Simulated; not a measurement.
The cell below belongs to a search over invented structures; it isn't taken from experiment.

Input and command of a plane-wave DFT calculation:

```yaml
crystal:
  lattice:
    - [3.5563587374, 0.0, 0.0]
    - [0.0, 3.5563587374, 0.0]
    - [0.0, 0.0, 3.3232140088]
  atoms:
    - { symbol: Hf, position: [0.0, 0.0, 0.5] }
    - { symbol: S, position: [0.5, 0.5, 0.5] }
basis:
  ecutwfc: 420
kpoints:
  mp_grid: { grid: [16, 16, 16] }
hamiltonian:
  xc: pbe
scf:
  occupations: { method: gaussian, width: 0.1 }
output:
  forces: true
  stress: true
  eigenvalues: true
relax:
  adjacent_minimum: "off"
  f_tol: 0.01
  max_steps: 80
  cell: { stress_tol: 0.05 }
```

```bash
dft run input.yaml --threads 1 --pin off --max-ram 2560MiB --backend cpu --events-out ev --progress --plain --runs-dir out
```

Processor: Arm Neoverse V1, 1 thread, on a host shared with other jobs.

Problem. How long does it run, and how much memory does it take?

Solution. About 90 s, peak memory 0.58 GiB. It solves 20 bands at 405 k points (after reduction by symmetry) with about 839 plane waves (on the last cell), in 31 SCF iterations over 5 ionic steps.
